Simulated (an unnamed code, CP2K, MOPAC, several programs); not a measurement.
Energy against volume for SrHfN2, ordered on the wurtzite lattice (P3m1) with 4 atoms a cell, at fixed shape and fractional coordinates, computed by several methods (PBE and r2SCAN, where shown, with plane waves in the unnamed code); the cell shown is that of r2SCAN. With free coordinates or axes held, a curve is too stiff, and on another method's shape its minimum isn't the method's own volume. It is trigonal, P3m1 (No. 156); a = 3.683 Å, c = 6.212 Å in the conventional setting, 18.24 Å³ an atom. Sr has 4 N at 2.37–2.74 Å; Hf has 4 N at 1.91–2.19 Å; N has 3 Hf at 2.19 Å and 1 Sr at 2.74 Å; N has 1 Hf at 1.91 Å and 3 Sr at 2.37 Å. No spin polarisation. The prototype was imposed, so other structures may be more stable. Energies count from each curve's lowest point; fits are third-order Birch-Murnaghan.

```
Sr Hf N
1.0
     3.68264    0.00000    0.00000
    -1.84132    3.18926    0.00000
     0.00000    0.00000    6.21177
Sr Hf N
1 1 2
Direct
  0.33333 0.66667 0.98783
  0.66667 0.33333 0.51303
  0.33333 0.66667 0.42932
  0.66667 0.33333 0.81982
```

PBE, on the shape of its own relaxed cell:
```csv
V (Å³/atom),E (meV/atom)
17.401,25.97
17.956,6.15
18.511,0.00
19.067,5.52
19.622,21.21
```
V₀ = 18.51 Å³ an atom and B₀ = 113 GPa.

PM7 (MOPAC), on the shape of the cell shown, as a cluster of 72 atoms at the zone centre:

| V (Å³/atom) | E (meV/atom) |
| --- | --- |
| 16.051 | 245.24 |
| 17.145 | 51.17 |
| 18.239 | 0.00 |
| 19.334 | 71.08 |
| 20.428 | 225.94 |

The points scatter about the fit by more than 0.3 meV an atom, so no fit is quoted.

light PBE (260 eV and a coarse mesh), on the shape of the cell shown:

| V (Å³/atom) | E (meV/atom) |
| --- | --- |
| 16.780 | 72.16 |
| 17.510 | 31.69 |
| 18.239 | 8.54 |
| 18.969 | 0.00 |
| 19.698 | 21.35 |
| 20.428 | 54.44 |

The points scatter about the fit by more than 0.3 meV an atom, since at so low a cutoff the number of plane waves jumps with the volume, so no fit is quoted.

r2SCAN, on the shape of its own relaxed cell:
```
V (Å³/atom)  E (meV/atom)
     17.145         27.29
     17.692          6.48
     18.239          0.00
     18.786          5.88
     19.334         22.45
```
V₀ = 18.24 Å³ an atom and B₀ = 120 GPa.

PBE/DZVP (CP2K), on the shape of the cell shown:
```
V (Å³/atom)  E (meV/atom)
     16.051        129.59
     17.145         31.98
     18.239          0.00
     19.334         16.81
     20.428         69.87
```
V₀ = 18.36 Å³ an atom and B₀ = 115 GPa.

Wall-clock times, where recorded: PBE single point in the unnamed code (11 runs, 4 atoms), 0.99 to 3.2 s each on 2 threads; r2SCAN single point in the unnamed code (5 runs, 4 atoms), 6.3 to 6.9 s each on 2 threads. They ran on Arm Neoverse V1. Each time covers all that its run computed. The hosts were shared, and the unnamed code was a development build.
